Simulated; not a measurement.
**ScFeC6N6, before and after**

A trial structure of ScFeC6N6 was built thus: cyanide-bridged rock-salt net of two metals, 0 guest cations a cell (Fm-3m, No. 225). Lengths were set from tabulated atomic sizes, so they are only a guess.

start.cif

```cif
data_structure
_symmetry_space_group_name_H-M 'P 1'
_symmetry_Int_Tables_number 1
_cell_length_a 7.3935
_cell_length_b 7.3935
_cell_length_c 7.3935
_cell_angle_alpha 60.000
_cell_angle_beta 60.000
_cell_angle_gamma 60.000
_cell_volume 285.78
loop_
_atom_site_label
_atom_site_type_symbol
_atom_site_fract_x
_atom_site_fract_y
_atom_site_fract_z
_atom_site_occupancy
Sc1 Sc 0.50000 0.50000 0.50000 1
Fe1 Fe 0.00000 0.00000 0.00000 1
C1 C 0.81465 0.18535 0.18535 1
C2 C 0.18535 0.81465 0.18535 1
C3 C 0.18535 0.18535 0.81465 1
C4 C 0.18535 0.81465 0.81465 1
C5 C 0.81465 0.18535 0.81465 1
C6 C 0.81465 0.81465 0.18535 1
N1 N 0.70275 0.29725 0.29725 1
N2 N 0.29725 0.70275 0.29725 1
N3 N 0.29725 0.29725 0.70275 1
N4 N 0.29725 0.70275 0.70275 1
N5 N 0.70275 0.29725 0.70275 1
N6 N 0.70275 0.70275 0.29725 1
```

Level of theory: DFT PBE, scalar-relativistic, plane waves, PAW. Cutoff 420 eV, Gaussian smearing, Γ-centred meshes. Cell and atoms relax first on a coarse mesh and then on a finer one. In between, the cell is made exact in the group found at 0.06 Å. In metals the finer mesh still leaves noise of several meV/atom or more. The steps can't lower the symmetry of their start. Collinear spin, starting moments Fe 4.0 μB.

end.cif

```cif
data_structure
_symmetry_space_group_name_H-M 'P 1'
_symmetry_Int_Tables_number 1
_cell_length_a 7.4378
_cell_length_b 7.4378
_cell_length_c 7.4378
_cell_angle_alpha 60.000
_cell_angle_beta 60.000
_cell_angle_gamma 60.000
_cell_volume 290.95
loop_
_atom_site_label
_atom_site_type_symbol
_atom_site_fract_x
_atom_site_fract_y
_atom_site_fract_z
_atom_site_occupancy
Sc1 Sc 0.50000 0.50000 0.50000 1
Fe1 Fe 0.00000 0.00000 0.00000 1
C1 C 0.81958 0.18042 0.18042 1
C2 C 0.18042 0.81958 0.18042 1
C3 C 0.18042 0.18042 0.81958 1
C4 C 0.18042 0.81958 0.81958 1
C5 C 0.81958 0.18042 0.81958 1
C6 C 0.81958 0.81958 0.18042 1
N1 N 0.70840 0.29160 0.29160 1
N2 N 0.29160 0.70840 0.29160 1
N3 N 0.29160 0.29160 0.70840 1
N4 N 0.29160 0.70840 0.70840 1
N5 N 0.70840 0.29160 0.70840 1
N6 N 0.70840 0.70840 0.29160 1
```

The symmetry stays Fm-3m (No. 225). The volume per atom grows by 1.8 %, from 20.4 to 20.8 Å³. The shortest distance stays 1.17 Å (C–N).

For ScFeC6N6, the volume per atom is 20.78 Å³ and the density is 1.47 g/cm³. The energy over the elements is −0.01 eV/atom. The gap on the 6×6×6 mesh of the 14-atom cell is 0 eV (a metal) and the net moment per atom is 0.07 μB. The moment by site is Fe 0.8 μB.

Formation energies are uncorrected and refer to the elements' standard structures at the same level (N₂ as a molecule). The formation energy is too near zero to say whether this cell lies below the elements.

The last run used collinear spin and Gaussian smearing of 0.10 eV. The k mesh leaves some 4 meV/atom of noise in the energy of each metallic cell. The reference form of C is held partly by dispersion forces, which this level lacks. The magnetic state reached may not be the lowest. Symmetry constrained the relaxation, so the result can be a saddle point. In all, the 3 runs took 3.6 min on 1 thread of AMD EPYC 7R43 64-Core Processor (Zen 3) (shared host). Site moments count only spheres around the atoms; the net moment includes the space between them.
